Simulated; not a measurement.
**Zr started on a Li site and Zr started on a Li site, 6.20 Å apart on the ideal sites in rocksalt LiCl, 64 atoms, charge 0**

All numbers come from an electronic-structure code (PAW, plane waves, no spin–orbit coupling) at the single k point (¼, ¼, ¼) without its symmetry partners. The atoms were relaxed with PBEsol in a fixed cell; other functionals are single points on those atoms unless said otherwise. The valence top and gap of the host come from its small cell on a dense mesh, with the band extrema sought between the mesh points, lined up by the mean potential, PBEsol gap 6.34 eV, r²SCAN gap 7.46 eV.

Cell: a = 10.133 Å, b = 10.133 Å, c = 10.133 Å, α = 90.00°, β = 90.00°, γ = 90.00°.

Nearest atoms after relaxation, from the placed atom (for vacancies from the middle of the vacant sites): Cl at 2.65 Å, Cl at 2.65 Å, Cl at 2.65 Å, Cl at 2.65 Å, Cl at 2.65 Å, Cl at 2.65 Å, Li at 3.56 Å, Li at 3.57 Å.

Chemical potentials μ are those of reference phases of the elements at zero temperature by the same functional (the usual solids, diamond for C, grey Sn, and the molecules H2, N2, O2, F2, Cl2, Br2 and S8).

| functional | E(defect) − E(host) − Σ nμ + q·E_VBM (eV) | monopole (eV) | alignment (eV) | formation energy at E_F = VBM (eV) | moment (μB) | wall time, shared host |
| --- | --- | --- | --- | --- | --- | --- |
| PBEsol | 8.85 | 0.00 | 0.00 | 8.85 | 0.0 (absolute 6.1) | 7.4 s on NVIDIA GB200 (relaxation) |
| r²SCAN | 8.67 | 0.00 | 0.00 | 8.67 | 0.0 (absolute 6.2) | 18 s on NVIDIA GB200 |

r²SCAN one-electron levels near the gap (the ten most localised at most), from the host's valence top:

| level (eV) | spin | filling | atoms sharing it | element of the atom with most weight |
| --- | --- | --- | --- | --- |
| 5.38 | up | 1.00 | 2.2 | Zr |
| 5.38 | down | 1.00 | 2.2 | Zr |
| 5.39 | up | 1.00 | 2.2 | Zr |
| 5.39 | up | 1.00 | 2.2 | Zr |
| 5.39 | down | 1.00 | 2.2 | Zr |
| 5.39 | down | 1.00 | 2.2 | Zr |
| 7.46 | down | 0.00 | 3.8 | Zr |
| 7.47 | up | 0.00 | 3.8 | Zr |
| 7.47 | up | 0.00 | 3.9 | Zr |
| 7.47 | down | 0.00 | 3.9 | Zr |

All elements are taken at their own reference at once; growth conditions shift these energies, within the limits that competing phases set.

One k point and a cell of this size can leave errors of several tenths of an eV in such numbers.
